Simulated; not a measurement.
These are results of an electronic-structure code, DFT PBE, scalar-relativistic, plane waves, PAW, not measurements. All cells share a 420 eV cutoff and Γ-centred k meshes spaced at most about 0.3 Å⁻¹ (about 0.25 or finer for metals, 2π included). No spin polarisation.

All energies are static (0 K, no zero-point motion).

Question: Order these relaxed structures of Ge2Bi2S by energy, lowest first, with the energy over the lowest of them.
A. Space group P4/mmm (No. 123), tetragonal, a = 5.426 Å, c = 7.399 Å. Around Ge lie 1 S at 2.46 Å and 1 Ge at 2.48 Å; Bi has 2 S at 2.71 Å; around S lie 2 Ge at 2.46 Å and 4 Bi at 2.71 Å.
B. Space group P-3m1 (No. 164), trigonal, a = 3.942 Å, c = 9.376 Å. Ge is surrounded by 3 Ge at 2.64 Å, 3 Bi at 3.08 Å and 1 Bi at 3.41 Å; Bi has 3 S at 2.99 Å, 3 Ge at 3.08 Å and 1 Ge at 3.41 Å; around S lie 6 Bi at 2.99 Å.

Answer: B (0 meV/atom), A (780 meV/atom). Counting Ge or S atoms around Bi (for each partner element, those within 1.25 times its shortest distance or 1.15 times the sum of covalent radii, where it is the nearest in units of that sum or under 1.3): B has Bi 7; A has Bi 2. B holds Ge–Ge nets (shortest 2.64 Å); A holds Ge–Ge pairs (shortest 2.48 Å). Both come from invented guesses. Even the lowest of the cells shown lies +0.10 eV/atom against the elements.

Spin–orbit coupling, which can matter for Bi, is left out. Cells relaxed within their symmetry can be saddle points. Some structure types and database cells were kept out of the candidates from the start, so a known form may be missing.
